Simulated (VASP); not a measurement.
The system is ScAlN2.

```xyz
8
Lattice="1.6802 2.9102 0.0000 0.0000 0.0000 5.3768 5.0406 -2.9102 0.0000" Properties=species:S:1:pos:R:3 pbc="T T T"
Sc    5.0406   -0.9701    0.0000
Sc    1.6802    0.9701    2.6884
Al    1.6802   -0.9701    0.0000
Al    3.3604   -1.9401    2.6884
N     5.0406   -0.9701    2.0432
N     1.6802   -0.9701    2.0432
N     1.6802    0.9701    4.7316
N     3.3604   -1.9401    4.7316
```

The cell was built by a generator and needn't be a form met in nature.

| Item | Value |
| --- | --- |
| Program | VASP 6.6.1 |
| Task | relaxation of cell and atoms |
| Functional | PBEsol |
| Potentials or basis | VASP PAW PBE potentials, release 64 (Sc_sv, Al, N) |
| Cutoff | 600 eV |
| k mesh | 8 × 6 × 6 |
| Occupations | gaussian, width 0.03 eV |
| Spin | no spin polarisation |

At the start: pressure -7.8 GPa; volume 13.15 Å³/atom.

Task: Where does the relaxation end?

Result: Over 37 steps the energy falls by 144.1 meV/atom and the volume is 11.72 Å³/atom (-10.9 %); space group Pmc2_1 (No. 26, to 0.05 Å).

The path:
```
step  energy change (eV)  largest force (eV/Å)  pressure (GPa)  volume (Å³)
   1              0.0000                2.4246           -7.83       105.16
   2             -0.9173                0.7889            4.08        95.68
   3             -0.9218                0.6659            5.37        94.96
   4             -1.0237                0.4959           -2.20        98.80
   5             -1.0352                0.3722           -0.50        97.84
   6             -1.0640                0.1813           -0.38        97.73
   7             -1.0714                0.3329           -0.27        97.63
   8             -1.0923                0.2404           -0.18        97.37
   9             -1.1085                0.2719           -0.03        96.85
  10             -1.1213                0.1281           -0.06        96.59
  11             -1.1226                0.1941           -0.07        96.47
  12             -1.1285                0.0821            0.07        96.23
  13             -1.1299                0.1638            0.19        96.02
  14             -1.1342                0.1225           -0.24        96.03
  15             -1.1346                0.1691           -0.43        96.04
  16             -1.1388                0.1328           -0.22        95.72
  17             -1.1413                0.1744            0.13        95.17
  18             -1.1442                0.0905           -0.03        94.98
  19             -1.1444                0.1167           -0.08        94.91
  20             -1.1469                0.0889           -0.03        94.66
  21             -1.1472                0.1174            0.00        94.56
  22             -1.1490                0.0726            0.03        94.40
  23             -1.1498                0.1380            0.11        94.02
  24             -1.1501                0.1041            0.08        94.16
  25             -1.1516                0.0428           -0.20        94.08
  26             -1.1516                0.0475           -0.22        94.08
  27             -1.1519                0.0435            0.17        93.80
  28             -1.1519                0.0373            0.10        93.85
  29             -1.1522                0.0145            0.04        93.85
  30             -1.1523                0.0188           -0.01        93.85
  31             -1.1524                0.0180           -0.02        93.84
  32             -1.1524                0.0207           -0.03        93.83
  33             -1.1525                0.0102            0.02        93.78
  34             -1.1525                0.0130            0.04        93.77
  35             -1.1525                0.0148           -0.05        93.78
  36             -1.1525                0.0134           -0.03        93.78
  37             -1.1526                0.0066            0.00        93.74
```

Final structure:
```
CELL_PARAMETERS angstrom
1.69615 2.93783 0.00000
0.00000 0.00000 4.53608
5.27564 -3.04589 0.00000
ATOMIC_POSITIONS crystal
Sc 0.50000 0.95136 0.82549
Sc 0.50000 0.45136 0.17451
Al 0.00000 0.97365 0.33975
Al 0.00000 0.47365 0.66025
N 0.50000 0.43128 0.81896
N 0.00000 0.40371 0.35752
N 0.50000 0.93128 0.18104
N 0.00000 0.90371 0.64248
```

Caveat: the PAW data sets were made with another functional, which shifts forces and pressure a little.

The PBEsol cell relaxation behind this (8 atoms in its input) took 22 min of wall time on 4 MPI ranks of Intel Xeon Platinum 8259CL (Skylake/Cascade Lake). The command was `mpirun -np 4 vasp_std > vasp.out`. The host was shared, so the time is rough.
